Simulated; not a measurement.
# Energy ranking of ZnCd2S3 structures

Computed with an electronic-structure code, DFT PBE, scalar-relativistic, plane waves, PAW. All cells share a 420 eV cutoff and Γ-centred k meshes spaced at most about 0.3 Å⁻¹ (about 0.25 or finer for metals, 2π included). No spin polarisation.

The zero of energy is the elements' standard structures at the same level; no fitted shifts are applied.

All energies are static (0 K, no zero-point motion). Larger cells and other orderings weren't all tried, so the list isn't exhaustive. Kohn–Sham gaps at this level usually fall short of measured ones. The zero gap of P4mm, Cmmm may come from the functional, which often closes small gaps. The reference form of S is held partly by dispersion forces, which this level lacks.

Invented guesses were relaxed alike, and ends that match in structure were merged. ΔE counts from the first row. Coordination counts S atoms around Cd and Zn (those within 1.25 times the shortest such distance or 1.15 times the sum of covalent radii, 1.27 where that leaves under three; a plus sign parts nearer from farther groups; the shortest distance is added where it exceeds 1.18 times the sum of covalent radii). The ends were matched against large subsets of the Crystallography Open Database and the Materials Project, so a missing match doesn't prove that a structure is unreported.

```tsv
#	reached from	type and space group	atoms	Å³/atom	coordination	ΔE (meV/atom)	gap on mesh (eV)	in databases	checks
1	Zn and Cd ordered on wurtzite sites	Cmc2_1 (No. 36)	12	23.9	Zn 4, Cd 4	0	1.35	no match	no imaginary mode at Γ (other wave vectors untested)
2	Zn and Cd ordered on zinc blende sites	I-4m2 (No. 119)	6	23.9	Zn 4, Cd 4	11	1.23	no match	-
3	Zn/Cd ordered on a cell of ZnS	P6_3mc (No. 186)	12	24.0	Zn 4, Cd 4	23	1.18	no match	-
4	Zn and Cd ordered on wurtzite sites	P6_3mc (No. 186)	12	24.0	Zn 4, Cd 4	24	1.22	no match	-
5	Zn/Cd ordered on a cell of ZnS	P6_3mc (No. 186)	12	24.0	Zn 4, Cd 4	24	1.18	no match	-
6	random cell	P4mm (No. 99)	6	25.4	Zn 5, Cd 1+2	569	0.00	no match	-
7	random cell	P4/mmm (No. 123)	6	23.5	Zn 4, Cd 2 from 3.1 Å	829	0.00	no match	-
8	ZrCo3B2 type (P6/mmm)	P6/mmm (No. 191)	6	26.0	Zn 12 from 4.1 Å, Cd 6	889	0.00	no match	-
9	CeGa2Ni3 type (Cmmm)	Cmmm (No. 65)	6	23.8	Zn 10 from 3.7 Å, Cd 4+2	973	0.00	no match	-
```

The lowest: Space group Cmc2_1 (No. 36), orthorhombic, a = 12.236 Å, b = 7.066 Å, c = 6.633 Å. Zn has 4 S at 2.36–2.37 Å; Cd is surrounded by 4 S at 2.56–2.57 Å; S on a site of symmetry 1 is surrounded by 1 Zn at 2.36 Å and 3 Cd at 2.56–2.57 Å; around S on a site of symmetry m lie 2 Zn at 2.36–2.37 Å and 2 Cd at 2.56 Å. Its energy over the elements is −0.709 eV/atom. It lies below the elements, which doesn't yet make it stable against other compounds or structures. An observed structure of this formula, if there is one, may be missing.

```
Zn Cd S
1.0
     6.11813   -3.53306    0.00000
     6.11813    3.53306    0.00000
     0.00000    0.00000    6.63254
Zn Cd S
2 4 6
Direct
  0.16024 0.83976 0.99645
  0.83976 0.16024 0.49645
  0.83330 0.49325 0.99586
  0.50675 0.16670 0.99586
  0.16670 0.50675 0.49586
  0.49325 0.83330 0.49586
  0.83368 0.48025 0.60906
  0.51975 0.16632 0.60906
  0.14641 0.85359 0.63872
  0.16632 0.51975 0.10906
  0.85359 0.14641 0.13872
  0.48025 0.83368 0.10906
```

The second: Space group I-4m2 (No. 119), tetragonal, a = 4.055 Å, c = 17.464 Å. Zn is surrounded by 4 S at 2.39 Å; Cd is surrounded by 4 S at 2.55 Å; S on a site of symmetry -4m2 is surrounded by 4 Cd at 2.55 Å; around S on a site of symmetry 2mm lie 2 Zn at 2.39 Å and 2 Cd at 2.55 Å. Counting S atoms around Cd and Zn, the first and the second both have Zn 4, Cd 4. Shaken at random and relaxed again, row 1 came back. Shaken at random and relaxed again, row 3 came back. Cells without such a test can be saddle points. Some types were kept out of the candidates beforehand, so the set may lack a known form.
